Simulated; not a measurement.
A field-response calculation (clamped ions) of a 12-atom cell of Mg3CdF8 built on the fluorite structure (relaxed group Cmmm) with the program, at the level r2SCAN. The cell was relaxed beforehand with r2SCAN.

input.yaml:
```yaml
crystal:
  lattice:
    - [3.5621955375, -5.0799741552, 0.0]
    - [3.5621955375, 5.0799741552, 0.0]
    - [0.0, 0.0, 3.5653880157]
  atoms:
    - { symbol: Mg, position: [0.0, 0.5, 0.0] }
    - { symbol: F, position: [0.3915460777, 0.1330330415, 0.5] }
    - { symbol: F, position: [0.1330330415, 0.3915460777, 0.5] }
    - { symbol: Mg, position: [0.5, 0.5, 0.5] }
    - { symbol: F, position: [0.8602686837, 0.1397313163, 0.0] }
    - { symbol: F, position: [0.6205171134, 0.3794828866, 0.0] }
    - { symbol: Cd, position: [0.0, 0.0, 0.5] }
    - { symbol: F, position: [0.3794828866, 0.6205171134, 0.0] }
    - { symbol: F, position: [0.1397313163, 0.8602686837, 0.0] }
    - { symbol: Mg, position: [0.5, 0.0, 0.0] }
    - { symbol: F, position: [0.8669669585, 0.6084539223, 0.5] }
    - { symbol: F, position: [0.6084539223, 0.8669669585, 0.5] }
kpoints:
  mp_grid: { grid: [4, 4, 6] }
hamiltonian:
  xc: r2scan
scf:
  occupations: { method: fixed }
dielectric: {}
```

It took 35 s on 1 × NVIDIA H100 80GB HBM3 with 2 threads of AMD EPYC 7R13 Processor (Zen 3) (shared host), load about 1.1 per core; peak host memory 3.3 GiB.

The output, standing remarks left out:
```
Pseudopotential: Mg, paw, valence charge 10, recommended cutoff 500 eV (meta_gga)
Pseudopotential: F, paw, valence charge 7, recommended cutoff 500 eV (meta_gga)
Pseudopotential: Cd, paw, valence charge 20, recommended cutoff 500 eV (meta_gga)
Functional definition: r2SCAN
Crystal: 12 atoms, lattice volume = 129.038 Å³
Basis set: ecut = 500 eV, 3303 PW (Γ)
Bands: 65, of which v1, the nominal top of the filled ones, is band 53 counted from 1 (52 counted from 0)
Symmetry: 8 space group operations
k-points: 52 of 96 (irreducible under 1 space group operation, time reversal used)
preconditioner: auto → Resta (q_TF=auto, 2.640 Å⁻¹)  ε∞=3.1  [insulator: Δε(μ)=5.759 eV  ℏωp=28.1 eV]
Free energy (F): -20542.540183 eV
Fermi energy:    4.396971 eV
--- Band table (eV; the first three rows and the last of 52) ---
  k-point 0: bands = […, 3.5645, 3.6081, 3.6868, 4.1013, 4.2277, 4.3062, 10.0044, 14.6128, 14.9353, 15.6816, …]
  k-point 1: bands = […, 3.6057, 3.6158, 3.7131, 3.8711, 4.1601, 4.3031, 10.5759, 14.8218, 15.2137, 16.0310, …]
  k-point 2: bands = […, 3.6941, 3.9740, 4.0029, 4.0767, 4.1615, 4.2832, 11.8796, 14.9203, 16.0063, 16.2608, …]
  k-point 51: bands = […, 3.9723, 4.0640, 4.2303, 4.2342, 4.2777, 4.3056, 13.1289, 14.5279, 15.9788, 16.3951, …]
--- Dielectric response (ions clamped): 3 representative field directions + reference, on 52 of 96 k-points ---
  ε∞ (high-frequency dielectric tensor):
        2.221099     0.000000     0.000000
        0.000000     2.227500     0.000000
        0.000000     0.000000     2.214059
  Born effective charges Z* (e; rows j = field, columns β = displacement):
    site 0:
         2.13606    0.05801    0.00000
         0.06744    2.23809    0.00000
         0.00000    0.00000    2.13563
    site 1:
        -1.13782    0.09393    0.00000
         0.08709   -1.10207    0.00000
         0.00000    0.00000   -1.04795
    site 2:
        -1.13782   -0.09393    0.00000
        -0.08709   -1.10207    0.00000
         0.00000    0.00000   -1.04795
    site 3:
         2.20018    0.00000    0.00000
         0.00000    2.06095    0.00000
         0.00000    0.00000    2.12225
    site 4:
        -1.01600    0.00000    0.00000
         0.00000   -1.12111    0.00000
         0.00000    0.00000   -1.20585
    site 5:
        -1.10617    0.00000    0.00000
         0.00000   -1.09360    0.00000
         0.00000    0.00000   -1.06790
    site 6:
         2.32331    0.00000    0.00000
         0.00000    2.30055    0.00000
         0.00000    0.00000    2.34580
    site 7:
        -1.10617    0.00000    0.00000
         0.00000   -1.09360    0.00000
         0.00000    0.00000   -1.06790
    site 8:
        -1.01600    0.00000    0.00000
         0.00000   -1.12111    0.00000
         0.00000    0.00000   -1.20585
    site 9:
         2.13606   -0.05801    0.00000
        -0.06744    2.23809    0.00000
         0.00000    0.00000    2.13563
    site 10:
        -1.13782   -0.09393    0.00000
        -0.08709   -1.10207    0.00000
         0.00000    0.00000   -1.04795
    site 11:
        -1.13782    0.09393    0.00000
         0.08709   -1.10207    0.00000
         0.00000    0.00000   -1.04795
```

The rows of the band table are 0: (0, 0, 0) = Γ, 1: (0, 0, 1/6), 2: (0, 0, 1/3), 51: (-1/2, -1/2, -1/2) = T.

ε∞: 2.22, 2.23 and 2.21 along x, y and z. Born charges, averaged over directions: Mg +2.13 to +2.17, F -1.11 to -1.09, Cd +2.32 e. The program notes that the ground state's band table doesn't vouch for all the bands that the response reads.

No spin polarisation and no zero-point or thermal motion; the cell was built from a prototype and may be hypothetical.

Spin-orbit coupling is left out.
